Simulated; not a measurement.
## All-electron card of CaS

```yaml
crystal:
  lattice:
    - [4.81120, 0.00000, 0.00000]
    - [-2.40560, 4.16662, 0.00000]
    - [0.00000, 0.00000, 5.65279]
  atoms:
    - { symbol: Ca, position: [0.33333, 0.66667, 0.93801] }
    - { symbol: Ca, position: [0.66667, 0.33333, 0.43801] }
    - { symbol: S, position: [0.33333, 0.66667, 0.43799] }
    - { symbol: S, position: [0.66667, 0.33333, 0.93799] }
```

Atom numbers follow the list: Ca1, Ca2, S3, S4.

The structure comes from a relaxation in the same program, started in the wurtzite type, and has space group P6_3/mmc. Whether it is a known phase or the ground state wasn't checked. The relaxation left the symmetry of that type.

All numbers are computed: DFT, PBE, all-electron LAPW, scalar-relativistic; DFT, PBE, PAW with the program's default frozen-core files, scalar-relativistic; DFT, PBE, all-electron PAW with datasets made for the crystal, scalar-relativistic.

For LAPW: a Γ-centred 10×10×5 k mesh, Fermi–Dirac smearing of 0.05 eV, basis error target 1 meV/atom, no spin polarisation. PAW takes a cutoff of 420 eV at this cell. The crystal-made all-electron datasets (AE datasets) take a cutoff of 220 eV at this cell. The runs share mesh, smearing and spin set-up. Values come from LAPW unless marked.

```
Band gap                                                                                                               : 2.77 eV, indirect from Γ to K (0.333, 0.333, 0)
Smallest direct gap on the path                                                                                        : 3.10 eV
Löwdin charges (with 0.52 e of the cell spilling out of the atomic basis, so their sizes and signs hang on that basis) : Ca1 1.58, S3 -1.32 e
Bader charges (from the PAW run)                                                                                       : Ca1 +1.48, S3 -1.48 e
Field gradients Vzz (crystal-made datasets)                                                                            : Ca1 -1.17 (η = 0.00), S3 -0.32 (η = 0.00) in 10²¹ V/m²
Volume per atom                                                                                                        : 28.33 Å³
Pressure at this cell                                                                                                  : 0.02 GPa
```

Run times: 3 timed runs behind this (inputs of 4 atoms) took 20 to 46 s of wall time each, on one thread of Arm Neoverse V2. Launch command: `dft run input.yaml --threads 1 --pin off --max-ram 3072MiB --backend cpu --events-out ev --progress --plain --runs-dir out`. The hosts were shared with other jobs. The program was a development build.
